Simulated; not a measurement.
BTe (GaSe-type monolayer), relaxed with r2SCAN: 4 runs in a PAW code, each a calculation of independent-particle optics. In-plane lattice: a = 3.556 Å, b = 3.556 Å, γ = 120.0°; thickness between the outer nuclei 3.81 Å. B is surrounded by 1 B at 1.71 Å and 3 Te at 2.31 Å; Te is surrounded by 3 B at 2.31 Å. Note: simulated data, non-magnetic, for a generated structure that need not be the stable one.

```
CELL_PARAMETERS angstrom
3.55605 0.00000 0.00000
-1.77803 3.07963 0.00000
0.00000 0.00000 30.88053
ATOMIC_POSITIONS crystal
B 0.33333 0.66667 0.38393
B 0.33333 0.66667 0.32849
Te 0.66667 0.33333 0.41787
Te 0.66667 0.33333 0.29456
```
Two periodic directions, a and b.

On meshes this coarse, single peaks can be features of the mesh. No local fields, no excitons; the zone sum runs over the cells of the mesh, and ε∞ includes the bands left out of the spectrum. Up to four peaks are listed, those above 15 % of the tallest and inside the complete range; the four can differ from row to row. Rows marked drawn have settings drawn at random (some not listed).

```
functional  k mesh  broadening (eV)    scissors (eV)  range (eV)  settings  direct gap on the mesh before scissors (eV)  ε∞ xx  ε∞ yy  ε∞ zz  complete up to (eV)  tallest peaks of mean ε₂ (eV)
       PBE   6×6×1              0.1             0.00        0–13    chosen                                         2.36   3.40   3.40   2.36                 13.0            4.05 4.60 5.50 6.65
    r2SCAN   6×6×1              0.1             0.00        0–13    chosen                                         2.68   3.15   3.15   2.25                 13.0            4.45 4.90 5.20 5.95
       PBE   6×6×1              0.1  0.81 (to HSE06)        0–13    chosen                                         2.36   3.05   3.05   2.21                 13.0            4.85 5.40 6.30 7.45
    r2SCAN   6×6×1             0.15             0.00      0.5–10     drawn                                         2.68   3.15   3.15   2.25                 10.0                      4.50 7.10
```

A sheet's ε refers to the whole height of the cell: ε − 1 falls as one over that height, zz lacks the depolarisation, and means are over the plane.

The fundamental gap is indirect (1.55 eV with PBE on 6×6×1); the table holds the direct one.

Spin-orbit coupling is left out, which matters wherever the heavy atoms make up the band edges.

Run times: 4 timed runs behind this (inputs of 4 atoms) took 26 to 49 s of wall time each, on 2 threads of AMD EPYC 7R13 (Zen 3). Launch command: `dft run input.yaml --threads 2 --pin off --max-ram 18432MiB --backend cpu --events-out ev --progress --plain --runs-dir out`. The hosts were shared, so the times are rough. The program was a development build.
